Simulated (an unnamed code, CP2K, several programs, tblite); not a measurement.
Energy against volume for an ordered 4-atom cell of Ga2AsN on the wurtzite lattice (P3m1), at fixed shape and fractional coordinates, computed by several methods (PBE and r2SCAN, where shown, with plane waves in the unnamed code); the cell shown is that of r2SCAN. With free coordinates or axes held, a curve is too stiff, and on another method's shape its minimum isn't the method's own volume. The symmetry is P3m1 (No. 156, trigonal); a = 3.583 Å, c = 6.005 Å in the conventional setting, 16.69 Å³ an atom. N is surrounded by 4 Ga at 1.95–2.13 Å; As is surrounded by 4 Ga at 2.33–2.45 Å; Ga is surrounded by 1 N at 1.95 Å and 3 As at 2.33 Å; Ga is surrounded by 3 N at 2.13 Å and 1 As at 2.45 Å. No spin polarisation and no zero-point or thermal motion; the cell was built from a prototype and may be hypothetical. Energies count from each curve's lowest point; fits are third-order Birch-Murnaghan.

```
CELL_PARAMETERS angstrom
3.58303 0.00000 0.00000
-1.79151 3.10299 0.00000
0.00000 0.00000 6.00454
ATOMIC_POSITIONS crystal
N 0.66667 0.33333 0.99843
As 0.33333 0.66667 0.49332
Ga 0.66667 0.33333 0.67361
Ga 0.33333 0.66667 0.08464
```

PBE/DZVP (CP2K), on the shape of the cell shown:

| V (Å³/atom) | E (meV/atom) |
| --- | --- |
| 14.687 | 195.58 |
| 15.688 | 77.28 |
| 16.690 | 14.88 |
| 17.691 | 0.00 |
| 18.693 | 16.61 |

The points scatter about a smooth fit, a numerical artefact, so no fit is quoted.

GFN2-xTB (tblite), on the shape of the cell shown, as a cluster of 72 atoms at the zone centre:

| V (Å³/atom) | E (meV/atom) |
| --- | --- |
| 14.687 | 242.08 |
| 15.688 | 118.48 |
| 16.690 | 46.40 |
| 17.691 | 10.08 |
| 18.693 | 0.00 |

The lowest point is an end point, so the minimum isn't bracketed.

Problem. PBE, on the shape of its own relaxed cell, gives
```tsv
V (Å³/atom)	E (meV/atom)
16.300	20.39
16.821	4.88
17.341	0.00
17.861	4.21
18.381	16.08
```
What equilibrium volume and bulk modulus follow?

Solution. V₀ = 17.35 Å³ an atom and B₀ = 93 GPa.

PBE/SZV (CP2K), on the shape of the cell shown:
```csv
V (Å³/atom),E (meV/atom)
14.687,277.54
15.688,125.37
16.690,36.44
17.691,0.17
18.693,0.00
```
The lowest point is an end point, so the minimum isn't bracketed.

r2SCAN, on the shape of its own relaxed cell:

| V (Å³/atom) | E (meV/atom) |
| --- | --- |
| 15.688 | 23.51 |
| 16.189 | 5.72 |
| 16.690 | 0.00 |
| 17.190 | 4.52 |
| 17.691 | 17.74 |

V₀ = 16.71 Å³ an atom and B₀ = 109 GPa.

Wall-clock times, where recorded: PBE single point in the unnamed code (5 runs, 4 atoms), 2.2 to 2.6 s each on 2 threads; r2SCAN single point in the unnamed code (5 runs, 4 atoms), 6.1 to 6.7 s each on 2 threads. They ran on Arm Neoverse V1. The hosts were shared, so the times are rough. The unnamed code was a development build.
